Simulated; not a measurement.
Here is an unrelaxed guess for VAs.

```yaml
crystal:
  lattice:
    - [4.34454, 0.00000, 0.00000]
    - [0.00000, 4.34454, 0.00000]
    - [0.00000, 0.00000, 4.22046]
  atoms:
    - { symbol: V, position: [0.00000, 0.00000, 0.00000] }
    - { symbol: V, position: [0.50000, 0.50000, 0.00000] }
    - { symbol: As, position: [0.00000, 0.50000, 0.38550] }
    - { symbol: As, position: [0.50000, 0.00000, 0.61450] }
```

Level of theory: DFT PBE, scalar-relativistic, plane waves, PAW. Cutoff 420 eV; k points 4×4×4 on the computed 4-atom cell (Γ-centred); Gaussian smearing, width 0.10 eV; collinear spin from starting moments 2.0 -2.0 0.0 0.0 μB.

The zero of energy is the elements' standard structures at the same level; no fitted shifts are applied.

Problem. What does a single point on this coarse mesh give?

Solution. The pressure is -12.2 GPa (the mean over three directions, positive in compression), the largest force is 0.90 eV/Å, and the energy is +0.25 eV/atom against the elements. The shortest distance is 2.71 Å.

Problem. Is it a good guess?

Solution. A rough one: relaxing gains about 0.44 eV/atom (the start's value is from the coarse mesh, so the gain is rough) in 18 ionic steps and ends at −0.20 eV/atom on the finer mesh. The symmetry goes from P4/nmm (No. 129) to Pm-3m (No. 221), and the primitive cell from 4 to 2 atoms. The end has the caesium chloride type. The volume per atom shrinks by 27.5 %, from 19.9 to 14.4 Å³. The shortest distance goes from 2.71 Å (V–As) to 2.66 Å (V–As). Conventional cell: a = 3.068 Å. V is surrounded by 8 As at 2.66 Å and 6 V at 3.07 Å; As has 8 V at 2.66 Å and 6 As at 3.07 Å.

The last run used an 18×18×18 mesh for its 2-atom cell and Gaussian smearing of 0.10 eV. The reference form of As is held partly by dispersion forces, which this level lacks. Trial moments died out on the coarse mesh, so the last step has no spin; another magnetic start might hold. The relaxation can't lower the symmetry of the start, and the grade says only how near the guess is to its own end. A structure relaxed within its symmetry needn't be a true minimum.

Wall times, where recorded: PBE single point (4 atoms), 14 s; PBE cell relaxation (3 runs, 2 to 4 atoms), 2.5 s to 2.6 min each. They ran on one thread of Arm Neoverse V2. Launch command: `dft run input.yaml --threads 1 --pin off --max-ram 2048MiB --backend cpu --events-out ev --progress --plain --runs-dir out`. Each time covers all that its run computed. The hosts were shared, so the times are rough. The program was a development build.
